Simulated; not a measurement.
input.yaml

```yaml
crystal:
  lattice:
    - [3.0457275739, 0.0, 0.0]
    - [-1.5228637869, 2.637677452, 0.0]
    - [0.0, 0.0, 9.7075094233]
  atoms:
    - { symbol: Ge, position: [0.0, 0.0, 0.0] }
    - { symbol: Ge, position: [1.0, 0.0, 0.5] }
    - { symbol: Ge, position: [0.3333333333, 0.6666666667, 0.25] }
    - { symbol: Ge, position: [0.6666666667, 0.3333333333, 0.75] }
hamiltonian:
  xc: lda
  pseudopotentials:
    kind: paw
    paw:
      Ge: "pseudopotentials/Ge.paw"
basis:
  ecutwfc: 420
  fft_grid_basis: typed
kpoints:
  mp_grid: { grid: [14, 14, 4], shift: [0, 0, 0] }
magnetization:
  spin_polarized: false
scf:
  occupations: { method: fermi_dirac, width: 0.1 }
  lower_state_search: "off"
output:
  stress: true
  write_density: true
  write_potential: true
  elf: true
  volumetric_format: npy
```

Terminal output

```
Warning: the record states the generating functional pbe (its physics header spells it `PBE`), which answers neither for hamiltonian.xc's functional nor for the lda family's — results may be inconsistent (PPs are generated against a specific XC)
Engine: dft, aarch64-unknown-linux-gnu
Pseudopotentials: kind: paw
Pseudopotential: Ge, paw, valence charge 14, recommended cutoff 420 eV (normal) 
Functional definition: SPW92
  exchange = slater_x
  correlation = pw_c
Crystal: 4 atoms, lattice volume = 77.987 Å³
Basis set: ecut = 420 eV, 1497 PW (Γ)
Bands: 34, of which v1, the nominal top of the filled ones, is band 28 counted from 1 (27 counted from 0)
Symmetry: 24 space group operations
Space group: P63/mmc (ITA 194), of the structure as read, at distance tolerance 4.3e-5 Å
k-points: 72 of 784
Non-local potential: Ge, projectors of the file, l = 0: 2, l = 1: 2, l = 2: 3, l = 3: 1
PAW form: soft (Blöchl's): semilocal exchange-correlation on the pseudo side does not see the compensation charge
PAW frozen core: Ge, regenerated for the run's functional, and the local potential with it (the file was generated under x = pbe(κ = 0.804, μ = 0.2195149727645171), c = pbe(β = 0.06672455060314922))
PAW one-centre angular grid: Ge, 590 points (default); XC on 64 Gauss nodes
Initial density: superposition of atomic densities (neutral atoms: chi_scale 0, normalization atom), corrected by the library's trained network
Initial wavefunctions: pseudopotential atomic-orbital guess
Functional: x = slater, c = lda
SCF iter   1: F=—  HF=-16861.556943 eV  |F-HF|=—  |Δ(HF+E_count)|=         —  Δρ=5.23e-3  dr2=1.21e-2  ethr=1.77e-3  ⟨swp⟩=5.4  Hψ=8733  notcnv=0
SCF iter   2: F=—  HF=-16861.551650 eV  |F-HF|=—  |Δ(HF+E_count)|=   5.29e-3  Δρ=3.03e-3  dr2=5.42e-3  ethr=2.15e-5  ⟨swp⟩=1.3  Hψ=3201  notcnv=0
SCF iter   3: F=—  HF=-16861.549701 eV  |F-HF|=—  |Δ(HF+E_count)|=   1.95e-3  Δρ=6.40e-4  dr2=3.22e-4  ethr=9.67e-6  ⟨swp⟩=2.0  Hψ=2947  notcnv=0
SCF iter   4: F=—  HF=-16861.549489 eV  |F-HF|=—  |Δ(HF+E_count)|=   2.12e-4  Δρ=2.91e-4  dr2=3.70e-5  ethr=5.75e-7  ⟨swp⟩=2.0  Hψ=3928  notcnv=0
SCF iter   5: F=—  HF=-16861.549477 eV  |F-HF|=—  |Δ(HF+E_count)|=   1.21e-5  Δρ=7.03e-5  dr2=1.89e-6  ethr=6.61e-8  ⟨swp⟩=2.0  Hψ=4422  notcnv=0
SCF iter   6: F=—  HF=-16861.549475 eV  |F-HF|=—  |Δ(HF+E_count)|=   1.81e-6  Δρ=1.25e-5  dr2=1.35e-7  ethr=3.38e-9  ⟨swp⟩=2.0  Hψ=4403  notcnv=0
SCF iter   7: F=-16861.549475 eV  HF=-16861.549475 eV  |F-HF|=1.26e-8  |Δ(HF+E_count)|=   7.32e-9  Δρ=4.03e-6  dr2=1.24e-8  ethr=1.79e-10  ⟨swp⟩=7.6  Hψ=12112  notcnv=0
SCF 1 converged in 7 iterations: F = -16861.549475 eV  dr2 = 1.24e-8
SCF converged after 7 iterations
Free energy (F): -16861.549475 eV
Harris-Foulkes:  -16861.549475 eV  (|F-HF|=1.26e-8)
Internal energy: -16861.485833 eV  (E = F + TS)
E sigma→0 (E₀):  -16861.517654 eV
Entropy (-TS):   -0.063642 eV (-15.911 meV/atom)
Fermi energy:    10.293105 eV
--- Per-component energies (eV) ---
  E_band       = -497.896044
  E_kinetic    = 441.536492
  E_local      = -8636.637762  (includes V_loc(G=0)·N_el)
  E_nonlocal   = 1669.782850
  E_hartree    = 3761.628500
  E_xc         = -300.808287
  E_vxc        = -259.939480  (∫ρ·V_xc dr)
  E_paw        = -7747.801237  (= ΣΔE_a)
  E_vpaw       = -1235.895801  (= ΣTr[D̂ρ^β])
  E_aug_tail   = 0.001359  (compensation charges beyond the density's cutoff)
  E_ewald      = -6056.821053
  E_core_change = 7.633305  (= ΣΔE_core)
  E_smearing   = -0.063642  (= −TS)
  E_closure    = -0.000000  (closes the sum)
  Σ components = -16861.549475   (vs F -16861.549475, Δ=0.00e0)
--- Stress (GPa, compression-positive) ---
       -5.486538       0.000000       0.000000
       -0.000000      -5.486538       0.000000
        0.000000       0.000000      -3.114499
  P = ⅓ Tr σ = -4.6959 GPa (-46.959 kbar)
--- Band table (eV; the first three rows and the last of 72) ---
  k-point 0: bands = ["-14.4863", "-14.4863", "-14.4823", "-14.4818", "-14.4818", "-14.4782", "-14.4779", "-14.4763", "-14.4732", "-14.4732", "-14.4712", "-14.4712", "-14.4481", "-14.4481", "-14.4274", "-14.4274", "-14.4182", "-14.4182", "-14.3947", "-14.3947", "-2.6155", "-1.0516", "-1.0473", "2.6887", "5.0796", "11.8057", "11.8140", "16.4996", "16.4996", "17.2958", "17.2958", "17.4646", "17.4646", "18.5172"]
  k-point 1: bands = ["-14.4846", "-14.4846", "-14.4819", "-14.4806", "-14.4806", "-14.4794", "-14.4771", "-14.4763", "-14.4753", "-14.4753", "-14.4733", "-14.4733", "-14.4455", "-14.4455", "-14.4327", "-14.4327", "-14.4119", "-14.4119", "-14.3969", "-14.3969", "-2.5174", "-1.7330", "-0.1788", "1.9842", "5.9750", "9.6486", "14.0910", "16.5617", "16.5617", "17.0186", "17.0186", "17.7725", "17.7725", "18.3713"]
  k-point 2: bands = ["-14.4808", "-14.4808", "-14.4802", "-14.4802", "-14.4802", "-14.4802", "-14.4773", "-14.4773", "-14.4773", "-14.4773", "-14.4765", "-14.4765", "-14.4397", "-14.4397", "-14.4397", "-14.4397", "-14.4032", "-14.4032", "-14.4032", "-14.4032", "-2.2230", "-2.2230", "0.8591", "0.8591", "7.6704", "7.6704", "16.3804", "16.3804", "16.7415", "16.7415", "16.7415", "16.7415", "18.1323", "18.1323"]
  k-point 71: bands = ["-14.5041", "-14.5041", "-14.4813", "-14.4813", "-14.4621", "-14.4621", "-14.4563", "-14.4563", "-14.4448", "-14.4448", "-14.4397", "-14.4397", "-14.4302", "-14.4302", "-14.4236", "-14.4236", "-14.4000", "-14.4000", "-14.3920", "-14.3920", "3.4544", "3.4544", "4.0272", "4.0272", "6.7795", "6.7795", "7.8632", "7.8632", "8.6909", "8.6909", "9.7047", "9.7047", "13.6057", "13.6057"]
```

Time and hardware: the run behind this (4 atoms in its input) needed 6.6 s on 2 threads of Arm Neoverse V1. The host was shared, and the program was a development build.
